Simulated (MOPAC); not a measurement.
## HgS: one setting at a time in MOPAC

Simulated with MOPAC 23.2.5. This is a test of settings. The cell was built from a prototype and was relaxed with r2SCAN in plane waves (unnamed code). Not every such cell is a known phase. All runs are without spin polarisation.

It is cubic, F-43m (No. 216); conventional cell a = 5.930 Å, 26.07 Å³ an atom. Hg has 4 S at 2.57 Å; S has 4 Hg at 2.57 Å.

The base run uses PM7 on a cluster of 64 atoms.

```
PM7 1SCF GRADIENTS AUX(PRECISION=6) THREADS=1
crystal as a cluster of 2x2x2 conventional cells

Hg 8.895559 1 0.000000 1 -8.895559 1
S 10.378152 1 1.482593 1 -7.412966 1
Hg 2.965186 1 0.000000 1 -8.895559 1
S 4.447779 1 1.482593 1 -7.412966 1
Hg 5.930373 1 2.965186 1 -8.895559 1
S 7.412966 1 4.447779 1 -7.412966 1
Hg 8.895559 1 5.930373 1 -8.895559 1
S 10.378152 1 7.412966 1 -7.412966 1
Hg 5.930373 1 0.000000 1 -5.930373 1
S 7.412966 1 1.482593 1 -4.447779 1
Hg 8.895559 1 2.965186 1 -5.930373 1
S 10.378152 1 4.447779 1 -4.447779 1
Hg 8.895559 1 0.000000 1 -2.965186 1
S 10.378152 1 1.482593 1 -1.482593 1
Hg 0.000000 1 2.965186 1 -8.895559 1
S 1.482593 1 4.447779 1 -7.412966 1
Hg 2.965186 1 5.930373 1 -8.895559 1
S 4.447779 1 7.412966 1 -7.412966 1
Hg 5.930373 1 8.895559 1 -8.895559 1
S 7.412966 1 10.378152 1 -7.412966 1
Hg 0.000000 1 0.000000 1 -5.930373 1
S 1.482593 1 1.482593 1 -4.447779 1
[... 28 lines left out ...]
Hg 0.000000 1 0.000000 1 0.000000 1
S 1.482593 1 1.482593 1 -10.378152 1
Hg 2.965186 1 2.965186 1 0.000000 1
S 4.447779 1 4.447779 1 -10.378152 1
Hg 5.930373 1 5.930373 1 0.000000 1
S 7.412966 1 7.412966 1 -10.378152 1
Hg 8.895559 1 8.895559 1 0.000000 1
S 10.378152 1 10.378152 1 -10.378152 1
Hg 0.000000 1 8.895559 1 -2.965186 1
S 1.482593 1 10.378152 1 -1.482593 1
Hg 0.000000 1 5.930373 1 0.000000 1
S 1.482593 1 7.412966 1 -10.378152 1
Hg 2.965186 1 8.895559 1 0.000000 1
S 4.447779 1 10.378152 1 -10.378152 1
Tv 11.860745 1 0.000000 1 0.000000 1
Tv 0.000000 1 0.000000 1 -11.860745 1
Tv 0.000000 1 11.860745 1 0.000000 1
```

Command: `mopac run.mop`. It took 9.4 s on 1 thread of Arm Neoverse V1, on a shared host, peak memory 0.051 GiB.

It converged with a gap of 5.19 eV. MOPAC's gap is a Hartree-Fock orbital gap, usually far wider than a measured one, and its energy is the heat of formation.

Each further run moved one setting: method (Hamiltonian); SCFCRT (SCF criterion); cluster (size of the cluster in conventional cells). Changes are from the base run, which isn't itself converged in every setting; energies of another Hamiltonian, functional, basis or charge aren't compared.

```tsv
setting	how it ended	gap change (eV)	energy change (meV/atom)	time (s)
method = MNDO	converged	2.41	–	2.6
method = RM1	refused	–	–	0.05
method = PM6-D3H4	converged	0.35	–	9.1
method = AM1	converged	0.31	–	2.5
SCFCRT = 1e-2 (poor on purpose)	converged	-0.01	0.3	6.7
cluster = 1x1x1 (poor on purpose)	refused	–	–	0.05
```

With method = RM1 nothing was computed: the Hamiltonian has no parameters for an element here. SCFCRT = 1e-2 changes nothing that matters here. With cluster = 1x1x1 nothing was computed: the program refuses so small a cluster.

The end of the log, shortened, for method = RM1:

```
    NO.       ATOM           X           Y           Z
  S: (RM1): G.B. ROCHA, R.O. FREIRE, A.M.SIMAS, J.J.P. STEWART, J. COMP. CHEM. 27, 1101 (2006)
 DATA ARE NOT AVAILABLE FOR ELEMENT NO. 80
          SOME ELEMENTS HAVE BEEN SPECIFIED FOR WHICH
          NO PARAMETERS ARE AVAILABLE.  CALCULATION STOPPED.
          Parameters for some elements are missing
           Empirical Formula: Hg32 S32  =    64 atoms
 *     Error and normal termination messages reported in this calculation     *
 * Parameters for some elements are missing                                   *
 * JOB ENDED NORMALLY                                                         *
 TOTAL JOB TIME:             0.00 SECONDS
 == MOPAC DONE ==
```

Spin-orbit coupling is left out, which matters wherever the heavy atoms make up the band edges.
